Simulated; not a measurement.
Level of theory: DFT PBE, scalar-relativistic, plane waves, PAW. All cells share a 420 eV cutoff and Γ-centred k meshes spaced at most about 0.3 Å⁻¹ (about 0.25 or finer for metals, 2π included). No spin polarisation.

These are static total energies at zero pressure.

**Question.** Order these relaxed structures of Cd3S2 by energy, lowest first, with the energy over the lowest of them.
A.

```cif
data_structure
_symmetry_space_group_name_H-M 'R-3m:H'
_symmetry_Int_Tables_number 166
_cell_length_a 8.0037
_cell_length_b 8.0037
_cell_length_c 8.3466
_cell_angle_alpha 90.000
_cell_angle_beta 90.000
_cell_angle_gamma 120.000
_cell_volume 463.04
loop_
_atom_site_label
_atom_site_type_symbol
_atom_site_symmetry_multiplicity
_atom_site_Wyckoff_symbol
_atom_site_fract_x
_atom_site_fract_y
_atom_site_fract_z
_atom_site_occupancy
Cd1 Cd 9 d 0.83333 0.16667 0.16667 1
S1 S 6 c 0.00000 0.00000 0.71818 1
```

B.

```cif
data_structure
_symmetry_space_group_name_H-M 'P6/mmm'
_symmetry_Int_Tables_number 191
_cell_length_a 5.6311
_cell_length_b 5.6311
_cell_length_c 5.2148
_cell_angle_alpha 90.000
_cell_angle_beta 90.000
_cell_angle_gamma 120.000
_cell_volume 143.20
loop_
_atom_site_label
_atom_site_type_symbol
_atom_site_symmetry_multiplicity
_atom_site_Wyckoff_symbol
_atom_site_fract_x
_atom_site_fract_y
_atom_site_fract_z
_atom_site_occupancy
Cd1 Cd 3 f 0.50000 0.00000 0.00000 1
S1 S 2 e 0.00000 0.00000 0.29952 1
```

C.

```cif
data_structure
_symmetry_space_group_name_H-M 'Pm-3m'
_symmetry_Int_Tables_number 221
_cell_length_a 5.1245
_cell_length_b 5.1245
_cell_length_c 5.1245
_cell_angle_alpha 90.000
_cell_angle_beta 90.000
_cell_angle_gamma 90.000
_cell_volume 134.58
loop_
_atom_site_label
_atom_site_type_symbol
_atom_site_symmetry_multiplicity
_atom_site_Wyckoff_symbol
_atom_site_fract_x
_atom_site_fract_y
_atom_site_fract_z
_atom_site_occupancy
Cd1 Cd 3 c 0.00000 0.50000 0.50000 1
S1 S 1 a 0.00000 0.00000 0.00000 1
S2 S 1 b 0.50000 0.50000 0.50000 1
```

**Answer.** B (0 meV/atom), A (26 meV/atom), C (189 meV/atom). Forms: B P6/mmm; A R-3m; C Pm-3m. Counting S atoms around Cd (those within 1.25 times the shortest such distance or 1.15 times the sum of covalent radii; the shortest distance is added where it exceeds 1.18 times the sum of covalent radii): B has Cd 4 from 3.2 Å; A has Cd 2; C has Cd 2. B holds S–S pairs (shortest 2.09 Å) (bonds between like non-metal atoms; other contacts aren't counted). All come from invented guesses. The lowest form computed isn't among them: it has space group P-3m1 (No. 164), 32.1 Å³/atom and lies 0.34 eV/atom below the best shown. Even the lowest of the cells shown lies +0.03 eV/atom against the elements.

For metals, differences of a few meV/atom aren't resolved. Cells relaxed within their symmetry can be saddle points. Some types were kept out of the candidates beforehand, so the set may lack a known form.
